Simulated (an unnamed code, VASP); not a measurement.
**HC18 in VASP and in the unnamed code**

```xyz
19
Lattice="7.3980 0.0000 0.0000 -3.6990 6.4069 0.0000 0.0000 0.0000 13.0000" Properties=species:S:1:pos:R:3 pbc="T T T"
C     0.0205    0.0138    0.9743
C     1.2525    0.7251    0.9715
C    -1.2168    2.1507    0.8874
C     0.0130    2.8641    0.9441
C    -2.4466    4.2807    0.8874
C    -1.2138    4.9890    0.9442
C     2.4844    0.0138    0.9743
C     3.7246    0.7288    0.9444
C     1.2525    2.1476    0.9743
C     2.4918    2.8641    0.9444
C    -0.0070    4.2692    1.0108
C     1.2524    4.9963    1.3610
C     4.9515    0.0436    1.0111
C     6.1782    0.7288    0.9442
C     3.7216    2.1507    0.8877
C     4.9514    2.8606    0.8754
C     2.5118    4.2692    1.0112
C     3.7186    4.9890    0.9443
H     1.2518    4.9960    2.4879
```

Alike in both runs: functional PBE; k mesh 2 × 2 × 1; occupations gaussian, width 0.05 eV; collinear spin.

The unnamed code relaxed the structure, and its values are those at the end. VASP's run is a single point on that final structure, the one shown.

|  | VASP | unnamed code |
| --- | --- | --- |
| version | VASP 6.6.1 | unnamed code |
| potentials or method | VASP PAW PBE potentials, release 64 (C, H) | scalar-relativistic, plane waves, PAW |
| plane-wave cutoff (eV) | 520 | 420 |
| valence electrons in the cell | 73 | 73 |

The unnamed code gave:

```
rms of the force components (eV/Å)                            : 0.001
net moment per atom (μB)                                      : 0.05
size of the moment on the site where the two differ most (μB) : 0.09
```

Q: What did VASP give for the same quantities?

A: rms of the force components (eV/Å): 0.005; net moment per atom (μB): 0.05; size of the moment on the site where the two differ most (μB): 0.13.

Site moments also hang on the region over which each program counts them. With one functional, cell and mesh, what is left measures potentials, basis and numerics. The unnamed code warned: «filled_band_counts_differ_across_k_points».

Caveats: the k mesh is coarse (spacing up to 0.49 Å⁻¹), so the values aren't converged. A hybrid or GW would open this gap; PBE tends to underestimate it.

Cost of the runs:

|  | VASP | unnamed code |
| --- | --- | --- |
| wall time | not given | 126 s |
| run on | 1 core | 2 threads |
| processor | Intel Xeon Platinum 8488C (Sapphire Rapids) | not recorded |
| launch command | `mpirun -np 1 vasp_std > vasp.out` | `dft run input.yaml --threads 2 --pin off --max-ram 5120MiB --backend cpu --events-out ev --progress --plain --runs-dir out` |

Each time is that of a single run on a shared host, so it is rough. The unnamed code's time covers its whole relaxation, of 11 steps. The unnamed code was a development build.
